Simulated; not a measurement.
All numbers below come from DFT PBE, scalar-relativistic, plane waves, PAW. Settings: cutoff 420 eV, Γ-centred meshes spaced at most about 0.3 Å⁻¹, and about 0.25 Å⁻¹ or finer for metals (2π included), Gaussian smearing. No spin polarisation.

Temperature and zero-point effects are left out.

Two forms of Si4IrPt2 were relaxed alike.

A. Space group P4mm (No. 99), tetragonal, a = 4.681 Å, c = 5.026 Å. Si on a site of symmetry 4mm has 1 Ir at 2.38 Å, 4 Pt at 2.50 Å, 1 Ir at 2.64 Å and 4 Si at 2.82 Å; Si on a site of symmetry 2mm is surrounded by 2 Pt at 2.44–2.58 Å, 2 Ir at 2.48 Å and 4 Si at 2.82 Å; Si on a second site of symmetry 4mm has 4 Pt at 2.55 Å and 4 Si at 2.82 Å; Ir has 5 Si at 2.38–2.48 Å, 1 Si at 2.64 Å and 4 Pt at 2.94 Å; around Pt lie 6 Si at 2.44–2.58 Å and 2 Ir at 2.94 Å.

B. Space group P-6m2 (No. 187), hexagonal, a = 3.620 Å, c = 10.410 Å. Si on its first site has 3 Ir at 2.46 Å, 3 Pt at 2.58 Å and 2 Si at 2.59–2.73 Å; Si on its second site has 1 Si at 2.37 Å, 3 Pt at 2.42 Å and 1 Si at 2.73 Å; Ir is surrounded by 6 Si at 2.46 Å and 2 Pt at 2.80 Å; around Pt lie 3 Si at 2.42 Å, 3 Si at 2.58 Å and 1 Ir at 2.80 Å.

Question: Which is lower in energy, and by how much?

Answer: B is lower, by 133 meV/atom. A has space group P4mm (No. 99), 15.7 Å³/atom and no gap on its mesh; B has space group P-6m2 (No. 187), 16.9 Å³/atom and no gap. B holds Si–Si pairs (shortest 2.37 Å); in A the shortest Si–Si distance is 2.82 Å, near bonding range too. The lower one is the more open, so pressure narrows the difference. Both come from invented guesses. The lowest form computed isn't among them: it has space group C2/m (No. 12), 16.0 Å³/atom and lies 58 meV/atom below the best shown.

These runs have no spin–orbit coupling, which can matter for Ir and Pt. Cells relaxed within their symmetry can be saddle points. Some structure types and database cells were kept out of the candidates from the start, so a known form may be missing.
